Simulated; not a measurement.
**La2O3: the cell at several levels of theory, part 1 of 3**

Aim: relax La2O3 in the database structure with PBE, r2SCAN and PBEsol and see how far the functionals disagree on the cell.

The runs shown are made with an electronic-structure code. PAW datasets, plane waves, zero pressure. Spin-unpolarised throughout; all numbers are computed.

**What was measured.**

A printed reference work, monograph reports, for a bulk crystal of La2O3 at 300 K: lattice constant a 3.9381 Å; lattice constant c 6.1361 Å.

How close the calculation comes is told below.

## (1) The cell

It is trigonal, P-3m1 (No. 164); a = 3.931 Å, c = 6.112 Å in the conventional setting, 16.36 Å³ an atom. Near La stand 7 O at 2.36–2.72 Å; near O stand 4 La at 2.36–2.44 Å; near O stand 6 La at 2.72 Å.

Coordinates:

```cif
data_structure
_symmetry_space_group_name_H-M 'P 1'
_symmetry_Int_Tables_number 1
_cell_length_a 3.9308
_cell_length_b 3.9308
_cell_length_c 6.1120
_cell_angle_alpha 90.000
_cell_angle_beta 90.000
_cell_angle_gamma 120.000
_cell_volume 81.78
loop_
_atom_site_label
_atom_site_type_symbol
_atom_site_fract_x
_atom_site_fract_y
_atom_site_fract_z
_atom_site_occupancy
La1 La 0.66667 0.33333 0.75376 1
La2 La 0.33333 0.66667 0.24624 1
O1 O 0.66667 0.33333 0.35411 1
O2 O 0.33333 0.66667 0.64589 1
O3 O 0.00000 0.00000 0.00000 1
```

## (2) PBE: cell and atoms

input.yaml reads:

```yaml
crystal:
  lattice:
    - [3.930777878, 0.0, 0.0]
    - [-1.965388939, 3.404153499, 0.0]
    - [0.0, 0.0, 6.11195352]
  atoms:
    - { symbol: La, position: [0.66666667, 0.33333333, 0.75376432] }
    - { symbol: La, position: [0.33333333, 0.66666667, 0.24623568] }
    - { symbol: O, position: [0.66666667, 0.33333333, 0.35410935] }
    - { symbol: O, position: [0.33333333, 0.66666667, 0.64589065] }
    - { symbol: O, position: [0.0, 0.0, 0.0] }
kpoints:
  mp_grid: { grid: [12, 12, 4] }
hamiltonian:
  xc: pbe
scf:
  occupations: { method: fermi_dirac, width: 0.02 }
relax:
  f_tol: 0.005
  cell: {}
```

On the command line:

```
$ dft run input.yaml --threads 4 --pin off --max-ram 6451MiB --backend cpu --events-out ev --progress --plain --runs-dir out
```

The log of the run:

```text
Warning: RAYON_NUM_THREADS=4 ignored (pool sized by the plan → 4); use --threads N
Engine: dft, aarch64-unknown-linux-gnu
Pseudopotentials: kind: paw
Pseudopotential: La, paw, valence charge 11, recommended cutoff 420 eV (normal), La.paw
Pseudopotential: O, paw, valence charge 6, recommended cutoff 420 eV (normal), O.paw
Functional definition: PBE
  parameter kappa = 0.804
  parameter beta = 0.06672455060314922
  exchange = pbe_x(kappa = kappa, mu = beta*pi^2/3)
  correlation = pbe_c(beta = beta)
Crystal: 5 atoms, lattice volume = 81.784 Å³
Basis set: ecut = 420 eV, 1641 PW (Γ), exchange–correlation on 54×54×90 points (8 copies of the dense FFT grid, shifted against one another)
Bands: 25, of which v1, the nominal top of the filled ones, is band 20 counted from 1 (19 counted from 0)
Symmetry: 12 space group operations
Space group: P-3m1 (ITA 164), of the structure as read, at distance tolerance 4.3e-5 Å
k-points: 69 of 576
Non-local potential: La, projectors of the file, l = 0: 3, l = 1: 2, l = 2: 2, l = 3: 3
Non-local potential: O, projectors of the file, l = 0: 2, l = 1: 2, l = 2: 1
PAW form: soft (Blöchl's): semilocal exchange-correlation on the pseudo side does not see the compensation charge
PAW one-centre angular grid: La, 590 points (default); XC on 64 Gauss nodes
PAW one-centre angular grid: O, 110 points (default); XC on 64 Gauss nodes
Initial density: superposition of atomic densities (neutral atoms: chi_scale 0, normalization atom), corrected by the library's trained network
Initial wavefunctions: pseudopotential atomic-orbital guess
Functional: x = pbe(κ = 0.804, μ = 0.2195149727645171), c = pbe(β = 0.06672455060314922)
SCF iter   1: F=—  HF=-14212.059058 eV  |F-HF|=—  |Δ(HF+E_count)|=         —  Δρ=2.31e-3  dr2=4.52e-3  ethr=1.77e-3  ⟨swp⟩=6.2  Hψ=8220  notcnv=0
preconditioner: auto → Resta (q_TF=auto, 2.422 Å⁻¹)  ε∞=4.9  [insulator: Δε(μ)=3.869 eV  Ē_g=12.506 eV  σ=0.020 eV  W_gap=1.00  n_scr=22 (ndim 8)  ℏωp=24.6 eV  f_vac=0.023  D(μ)=0.00/eV (n_scr^D=0)  ε∞_Penn≈4.9]
SCF iter   2: F=—  HF=-14212.059518 eV  |F-HF|=—  |Δ(HF+E_count)|=   4.59e-4  Δρ=1.44e-3  dr2=9.73e-4  ethr=1.13e-5  ⟨swp⟩=3.0  Hψ=4049  notcnv=0  defer=55
SCF iter   3: F=—  HF=-14212.059953 eV  |F-HF|=—  |Δ(HF+E_count)|=   4.35e-4  Δρ=6.69e-4  dr2=3.85e-4  ethr=2.43e-6  ⟨swp⟩=2.0  Hψ=2900  notcnv=0  defer=55
SCF iter   4: F=—  HF=-14212.060123 eV  |F-HF|=—  |Δ(HF+E_count)|=   1.71e-4  Δρ=1.09e-4  dr2=8.55e-6  ethr=9.62e-7  ⟨swp⟩=2.7  Hψ=2826  notcnv=0  defer=55
SCF iter   5: F=—  HF=-14212.060110 eV  |F-HF|=—  |Δ(HF+E_count)|=   1.38e-5  Δρ=7.43e-5  dr2=4.31e-6  ethr=2.14e-8  ⟨swp⟩=2.0  Hψ=2905  notcnv=0  defer=55
SCF iter   6: F=—  HF=-14212.060109 eV  |F-HF|=—  |Δ(HF+E_count)|=   4.22e-7  Δρ=2.29e-5  dr2=3.13e-7  ethr=1.08e-8  ⟨swp⟩=2.0  Hψ=2560  notcnv=0  defer=55
SCF iter   7: F=-14212.060109 eV  HF=-14212.060109 eV  |F-HF|=3.24e-8  |Δ(HF+E_count)|=   1.08e-7  Δρ=5.60e-6  dr2=2.54e-8  ethr=2.50e-10  ⟨swp⟩=4.4  Hψ=6175  notcnv=0
SCF 1 converged in 7 iterations: F = -14212.060109 eV  dr2 = 2.54e-8
relax step   1: F+E_penalty+E_count = -14212.06010930 eV  Δ(F+E_penalty+E_count) = +0.000e0 eV  max|allowed force component| = 1.609e-2 eV/Å  Δτ_max = 0.0000 Å  P = +1.895 GPa  Ω = 81.784 Å³  (7 SCF iters, dr2 threshold 1.00e-7 eV, accepted)
Crystal: 5 atoms, lattice volume = 85.601 Å³
Basis set: ecut = 420 eV, 1701 PW (Γ), exchange–correlation on 54×54×90 points (8 copies of the dense FFT grid, shifted against one another)
Initial density: handed on by an earlier stage of this run
Initial wavefunctions: those handed on with the density
iter 1 solved again at ethr=9.91e-5 eV; its pass at ethr=3.10e-3 eV (dr2=3.96e-2 eV) is discarded
SCF iter   1: F=—  HF=-14212.033590 eV  |F-HF|=—  |Δ(HF+E_count)|=         —  Δρ=4.75e-3  dr2=3.96e-2  ethr=9.91e-5  ⟨swp⟩=2.3  Hψ=14370  notcnv=0
preconditioner: auto → Resta (q_TF=auto, 2.403 Å⁻¹)  ε∞=4.8  [insulator: Δε(μ)=3.608 eV  Ē_g=12.386 eV  σ=0.020 eV  W_gap=1.00  n_scr=22 (ndim 8)  ℏωp=24.1 eV  f_vac=0.025  D(μ)=0.00/eV (n_scr^D=0)  ε∞_Penn≈4.8]
SCF iter   2: F=—  HF=-14212.027220 eV  |F-HF|=—  |Δ(HF+E_count)|=   6.37e-3  Δρ=2.55e-3  dr2=8.43e-3  ethr=9.91e-5  ⟨swp⟩=4.9  Hψ=3612  notcnv=0
SCF iter   3: F=—  HF=-14212.026166 eV  |F-HF|=—  |Δ(HF+E_count)|=   1.05e-3  Δρ=1.92e-3  dr2=4.08e-3  ethr=2.11e-5  ⟨swp⟩=4.0  Hψ=3639  notcnv=0
SCF iter   4: F=—  HF=-14212.025562 eV  |F-HF|=—  |Δ(HF+E_count)|=   6.04e-4  Δρ=4.10e-4  dr2=1.63e-4  ethr=1.02e-5  ⟨swp⟩=3.7  Hψ=3088  notcnv=0  defer=2
SCF iter   5: F=—  HF=-14212.025540 eV  |F-HF|=—  |Δ(HF+E_count)|=   2.30e-5  Δρ=3.50e-4  dr2=1.05e-4  ethr=4.08e-7  ⟨swp⟩=2.0  Hψ=3188  notcnv=0  defer=2
SCF iter   6: F=—  HF=-14212.025527 eV  |F-HF|=—  |Δ(HF+E_count)|=   1.22e-5  Δρ=8.10e-5  dr2=5.83e-6  ethr=2.63e-7  ⟨swp⟩=2.0  Hψ=2382  notcnv=0  defer=2
SCF iter   7: F=-14212.025537 eV  HF=-14212.025536 eV  |F-HF|=6.42e-7  |Δ(HF+E_count)|=   8.85e-6  Δρ=1.55e-5  dr2=2.73e-7  ethr=1.25e-9  ⟨swp⟩=4.0  Hψ=7777  notcnv=0
SCF 2 converged in 7 iterations: F = -14212.025537 eV  dr2 = 2.73e-7
relax step   2: F+E_penalty+E_count = -14212.02553684 eV  Δ(F+E_penalty+E_count) = +3.457e-2 eV  max|allowed force component| = 3.704e-1 eV/Å  Δτ_max = 0.0377 Å  P = -2.743 GPa  Ω = 85.601 Å³  energy of the carried Pulay correction = -1.009e-2 eV  (7 SCF iters, dr2 threshold 5.00e-7 eV, rejected (line search))
Crystal: 5 atoms, lattice volume = 83.137 Å³
iter 1 solved again at ethr=5.08e-5 eV; its pass at ethr=3.10e-3 eV (dr2=2.03e-2 eV) is discarded
SCF iter   1: F=—  HF=-14212.068991 eV  |F-HF|=—  |Δ(HF+E_count)|=         —  Δρ=3.56e-3  dr2=2.11e-2  ethr=5.08e-5  ⟨swp⟩=2.5  Hψ=13847  notcnv=0
preconditioner: auto → Resta (q_TF=auto, 2.415 Å⁻¹)  ε∞=4.9  [insulator: Δε(μ)=3.819 eV  Ē_g=12.428 eV  σ=0.020 eV  W_gap=1.00  n_scr=22 (ndim 8)  ℏωp=24.4 eV  f_vac=0.021  D(μ)=0.00/eV (n_scr^D=0)  ε∞_Penn≈4.9]
SCF iter   2: F=—  HF=-14212.065344 eV  |F-HF|=—  |Δ(HF+E_count)|=   3.65e-3  Δρ=1.86e-3  dr2=4.09e-3  ethr=5.08e-5  ⟨swp⟩=4.4  Hψ=3290  notcnv=0  defer=2
SCF iter   3: F=—  HF=-14212.064676 eV  |F-HF|=—  |Δ(HF+E_count)|=   6.68e-4  Δρ=1.24e-3  dr2=1.69e-3  ethr=1.02e-5  ⟨swp⟩=3.3  Hψ=3377  notcnv=0  defer=1
SCF iter   4: F=—  HF=-14212.064407 eV  |F-HF|=—  |Δ(HF+E_count)|=   2.69e-4  Δρ=2.70e-4  dr2=6.37e-5  ethr=4.22e-6  ⟨swp⟩=2.4  Hψ=2613  notcnv=0
SCF iter   5: F=—  HF=-14212.064395 eV  |F-HF|=—  |Δ(HF+E_count)|=   1.17e-5  Δρ=2.35e-4  dr2=4.57e-5  ethr=1.59e-7  ⟨swp⟩=2.0  Hψ=2897  notcnv=0
SCF iter   6: F=—  HF=-14212.064389 eV  |F-HF|=—  |Δ(HF+E_count)|=   6.51e-6  Δρ=4.97e-5  dr2=2.24e-6  ethr=1.14e-7  ⟨swp⟩=2.0  Hψ=2345  notcnv=0
SCF iter   7: F=—  HF=-14212.064392 eV  |F-HF|=—  |Δ(HF+E_count)|=   3.35e-6  Δρ=9.90e-6  dr2=1.13e-7  ethr=5.60e-9  ⟨swp⟩=2.0  Hψ=2847  notcnv=0
SCF iter   8: F=—  HF=-14212.064392 eV  |F-HF|=—  |Δ(HF+E_count)|=   2.64e-7  Δρ=3.11e-6  dr2=7.21e-9  ethr=2.82e-10  ⟨swp⟩=2.0  Hψ=3006  notcnv=0
SCF iter   9: F=—  HF=-14212.064392 eV  |F-HF|=—  |Δ(HF+E_count)|=   2.65e-8  Δρ=4.47e-7  dr2=1.59e-10  ethr=1.80e-11  ⟨swp⟩=2.0  Hψ=2974  notcnv=0
SCF iter  10: F=-14212.064392 eV  HF=-14212.064392 eV  |F-HF|=1.82e-12  |Δ(HF+E_count)|=  4.66e-10  Δρ=7.95e-8  dr2=4.26e-12  ethr=1.00e-12  ⟨swp⟩=4.9  Hψ=6469  notcnv=0
SCF 3 converged in 10 iterations: F = -14212.064392 eV  dr2 = 4.26e-12
relax step   3: F+E_penalty+E_count = -14212.06439227 eV  Δ(F+E_penalty+E_count) = -4.283e-3 eV  max|allowed force component| = 3.353e-2 eV/Å  Δτ_max = 0.0086 Å  P = -0.010 GPa  Ω = 83.137 Å³  energy of the carried Pulay correction = -3.630e-3 eV  (10 SCF iters, accepted)
[... 8 lines left out ...]
relax step   4: F+E_penalty+E_count = -14212.06452779 eV  Δ(F+E_penalty+E_count) = -1.355e-4 eV  max|allowed force component| = 1.985e-2 eV/Å  Δτ_max = 0.0010 Å  P = -0.003 GPa  Ω = 83.119 Å³  energy of the carried Pulay correction = -3.584e-3 eV  (4 SCF iters, dr2 threshold 7.69e-8 eV, accepted)
[... 10 lines left out ...]
relax step   5: F+E_penalty+E_count = -14212.06465218 eV  Δ(F+E_penalty+E_count) = -1.244e-4 eV  max|allowed force component| = 5.521e-3 eV/Å  Δτ_max = 0.0027 Å  P = +0.027 GPa  Ω = 83.121 Å³  energy of the carried Pulay correction = -3.589e-3 eV  (5 SCF iters, dr2 threshold 5.27e-8 eV, accepted)
[... 10 lines left out ...]
relax step   6: F+E_penalty+E_count = -14212.06463837 eV  Δ(F+E_penalty+E_count) = +1.381e-5 eV  max|allowed force component| = 1.094e-4 eV/Å  Δτ_max = 0.0002 Å  P = -0.002 GPa  Ω = 83.129 Å³  energy of the carried Pulay correction = -3.609e-3 eV  (6 SCF iters, dr2 threshold 1.91e-9 eV, accepted)
[... 10 lines left out ...]
relax step   7: F+E_penalty+E_count = -14212.06863636 eV  Δ(F+E_penalty+E_count) = -3.998e-3 eV  max|allowed force component| = 1.824e-4 eV/Å  Δτ_max = 0.0000 Å  P = +0.086 GPa  Ω = 83.129 Å³  stress off target by 1.29e-1 GPa  SCF on the basis re-selected at this cell (its energy is not comparable with the rows above)  (7 SCF iters)
[... 10 lines left out ...]
relax step   8: F+E_penalty+E_count = -14212.06847494 eV  Δ(F+E_penalty+E_count) = +1.614e-4 eV  max|allowed force component| = 1.414e-4 eV/Å  Δτ_max = 0.0005 Å  P = +0.005 GPa  Ω = 83.201 Å³  energy of the carried Pulay correction = -1.933e-4 eV  (5 SCF iters, dr2 threshold 4.15e-8 eV, accepted)
iter 1 solved again at ethr=1.92e-8 eV; its pass at ethr=3.10e-3 eV (dr2=7.67e-6 eV) is discarded
SCF iter   1: F=—  HF=-14212.068744 eV  |F-HF|=—  |Δ(HF+E_count)|=         —  Δρ=9.70e-6  dr2=2.87e-8  ethr=1.92e-8  ⟨swp⟩=5.0  Hψ=14296  notcnv=0
SCF iter   2: F=—  HF=-14212.068713 eV  |F-HF|=—  |Δ(HF+E_count)|=   3.10e-5  Δρ=5.28e-6  dr2=6.05e-9  ethr=7.18e-11  ⟨swp⟩=2.5  Hψ=3247  notcnv=0
SCF iter   3: F=—  HF=-14212.068713 eV  |F-HF|=—  |Δ(HF+E_count)|=   1.07e-8  Δρ=2.12e-6  dr2=2.44e-9  ethr=1.51e-11  ⟨swp⟩=2.0  Hψ=2802  notcnv=0
SCF iter   4: F=—  HF=-14212.068713 eV  |F-HF|=—  |Δ(HF+E_count)|=   2.78e-9  Δρ=1.06e-6  dr2=9.35e-10  ethr=6.11e-12  ⟨swp⟩=2.0  Hψ=2847  notcnv=0
SCF iter   5: F=—  HF=-14212.068713 eV  |F-HF|=—  |Δ(HF+E_count)|=  1.24e-10  Δρ=4.43e-7  dr2=1.65e-10  ethr=2.34e-12  ⟨swp⟩=2.0  Hψ=2828  notcnv=0
SCF iter   6: F=—  HF=-14212.068713 eV  |F-HF|=—  |Δ(HF+E_count)|=  2.16e-10  Δρ=3.80e-7  dr2=1.10e-10  ethr=1.00e-12  ⟨swp⟩=5.0  Hψ=6633  notcnv=0
SCF iter   7: F=-14212.068713 eV  HF=-14212.068713 eV  |F-HF|=1.09e-11  |Δ(HF+E_count)|=  1.82e-12  Δρ=3.41e-8  dr2=5.35e-13  ethr=1.00e-12  ⟨swp⟩=3.7  Hψ=6741  notcnv=0
SCF 9 converged in 7 iterations: F = -14212.068713 eV  dr2 = 5.35e-13
relax step   9: F+E_penalty+E_count = -14212.06871264 eV  Δ(F+E_penalty+E_count) = -2.377e-4 eV  max|allowed force component| = 1.348e-4 eV/Å  Δτ_max = 0.0000 Å  P = +0.006 GPa  Ω = 83.201 Å³  stress off target by 1.43e-2 GPa  SCF on the basis re-selected at this cell (its energy is not comparable with the rows above)  (7 SCF iters)
basis re-selected at this cell: Δ(F+E_penalty+E_count) = -2.377e-4 eV, ΔP = +0.002 GPa vs the last step (what re-selecting the basis moved, of the pressure what is left beyond the Pulay correction that the steps carried, after the strain that the cell walked since its last selection, with what the two solves' SCF thresholds leave and, on support functions, any second-order correction that the steps lacked; it is no measure of the basis error at this ecutwfc). This SCF's stress stands 1.43e-2 GPa from its target on what of the cell is left free (relax.cell.stress_tol is 5.00e-2 GPa) and its largest allowed force component is 1.35e-4 eV/Å (relax.f_tol is 5.00e-3 eV/Å): within both
SCF converged after 7 iterations
Free energy (F): -14212.068713 eV
Harris-Foulkes:  -14212.068713 eV  (|F-HF|=1.09e-11)
Internal energy: -14212.068713 eV  (E = F + TS)
E sigma→0 (E₀):  -14212.068713 eV
Fermi energy:    11.398843 eV
--- Per-component energies (eV) ---
  E_band       = -15.930480
  E_kinetic    = 911.227191
  E_local      = -1555.130298  (includes V_loc(G=0)·N_el)
  E_nonlocal   = 336.470818
  E_hartree    = 554.148015
  E_xc         = -503.107155
  E_vxc        = -581.494555  (∫ρ·V_xc dr)
  E_paw        = -11307.786458  (= ΣΔE_a)
  E_vpaw       = -235.306887  (= ΣTr[D̂ρ^β])
  E_aug_tail   = 0.007208  (compensation charges beyond the density's cutoff)
  E_ewald      = -2647.898034
  E_smearing   = -0.000000  (= −TS)
  E_closure    = -0.000000  (closes the sum)
  Σ components = -14212.068713   (vs F -14212.068713, Δ=0.00e0)
--- Forces (eV/Å), atoms counted from 1 ---
  atom   1  La    -0.00000000    -0.00000000    -0.00003232
  atom   2  La     0.00000000     0.00000000     0.00003232
  atom   3  O      0.00000000     0.00000000     0.00013483
  atom   4  O     -0.00000000    -0.00000000    -0.00013483
  atom   5  O      0.00000000    -0.00000000     0.00000000
  max |Σ_I F_I| component: 3.70e-17 eV/Å
--- Stress (GPa, compression-positive) ---
        0.002446       0.000000       0.000000
        0.000000       0.002446       0.000000
        0.000000       0.000000       0.014284
  P = ⅓ Tr σ = 0.0064 GPa (0.064 kbar)
--- Relaxed structure (7 steps of the walk, 6 accepted, 2 SCFs on fresh bases) ---
  F+E_penalty+E_count = -14212.06871264 eV   max|allowed force component| = 1.348e-4 eV/Å   (the final SCF, on the basis selected at the relaxed cell)
  cell:  # Å, volume = 83.2007 Å³
    - [3.940447838562076, -1.8785051970079495e-33, 7.456453174144493e-18]
    - [-1.970223919281038, 3.412527930482241, -3.728226587072246e-18]
    - [1.1594014375468712e-17, -6.249951988678649e-34, 6.187356414790413]
  atoms:
    - { symbol: La, position: [0.6666666666666665, 0.33333333333333326, 0.7526274786560304] }
    - { symbol: La, position: [0.33333333333333326, 0.6666666666666665, 0.24737252134396942] }
    - { symbol: O, position: [0.6666666666666665, 0.33333333333333326, 0.3546952470663703] }
    - { symbol: O, position: [0.33333333333333326, 0.6666666666666665, 0.6453047529336297] }
    - { symbol: O, position: [-1.6820704657362116e-35, 5.657588428248368e-36, 4.636507688359277e-69] }
```

Run time: 22 s. Hardware: 4 threads of Arm Neoverse V1, shared host; peak memory 0.5 GiB.

Ionic steps:

```csv
step,energy change (meV/atom),largest force (eV/Å),pressure (GPa),volume (Å³/atom)
1,0.0,0.0161,1.89,16.357
2*,6.9,0.3704,-2.74,17.120
3,-0.9,0.0335,-0.01,16.627
4,-0.9,0.0199,0.00,16.624
5,-0.9,0.0055,0.03,16.624
6,-0.9,0.0001,0.00,16.626
7,-1.7,0.0002,0.09,16.626
8,-1.7,0.0001,0.00,16.640
9,-1.7,0.0001,0.01,16.640
```

A star marks a trial step that the optimiser took back.

Step 7 solves the same cell on a plane-wave basis chosen anew, so the energy can jump there without a move.

The table lists every geometry solved, with passes on a fresh basis, whose energies don't compare exactly with the rows above.

|  | before | after | change |
| --- | --- | --- | --- |
| a (Å) | 3.931 | 3.940 | +0.25 % |
| c (Å) | 6.112 | 6.187 | +1.23 % |
| volume (Å³/atom) | 16.357 | 16.640 | +1.73 % |
| shortest distance (Å) | 2.363 | 2.370 | +0.28 % |
| space group | P-3m1 | P-3m1 | same |

(Continued in part 2 of 3.)
